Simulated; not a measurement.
## WO2: reading a single point

```
W O
1.0
     4.71789    0.00000    0.00000
     0.00000    4.71789    0.00000
     0.00000    0.00000    3.10131
W O
2 4
Direct
  0.00000 0.00000 0.00000
  0.50000 0.50000 0.50000
  0.30400 0.30400 0.00000
  0.69600 0.69600 0.00000
  0.80400 0.19600 0.50000
  0.19600 0.80400 0.50000
```

The numbers come from plane-wave PAW DFT: r2SCAN, with U = 1.63 eV and J = 0.59 eV on W d (all-electron-ortho-atomic projectors), spin-orbit coupling, 500 eV, 4×4×6 (shifted by 0, 0, 0.5 steps) k points, fermi-dirac occupations (width 0.1 eV). Nothing was relaxed.

The state carries no moments; the state need not be the lowest.

Q: Is the cell too large or too small?

A: The pressure is -4.1 GPa (compression positive), so with the atoms held at these fractions the cell would first shrink; the forces are large, so a full relaxation may end otherwise. The principal stresses -12.5, 0.1, 0.1 GPa differ, so its shape would change too.

Q: Which atom feels the largest force, and which way?

A: The largest is on O6 (and as large on other atoms): 1.22 eV/Å, components (0.87, -0.87, 0.00). It makes 0° with the line to a nearest neighbour, W2 at 2.03 Å, pointing towards it.

Q: Is there a gap?

A: It is a metal, with about 3.9 states/eV a cell as the mean within 0.25 eV of the Fermi level, mostly W d (85 %) and O p (13 %).

Q: Which element gives electrons and which takes them?

A: Bader charges in e: W +2.47, O -1.24. In the mean W gives up most and O takes most.

Origin: a known structure type with other elements, at an estimated volume, so it need not be a known compound. Caveats: started without moments under time reversal, so no moment could form; the k mesh is coarse if the cell is a metal.

Cost: the run behind this (6 atoms in its input) took 58 s on 2 threads (processor not recorded). The program was a development build.
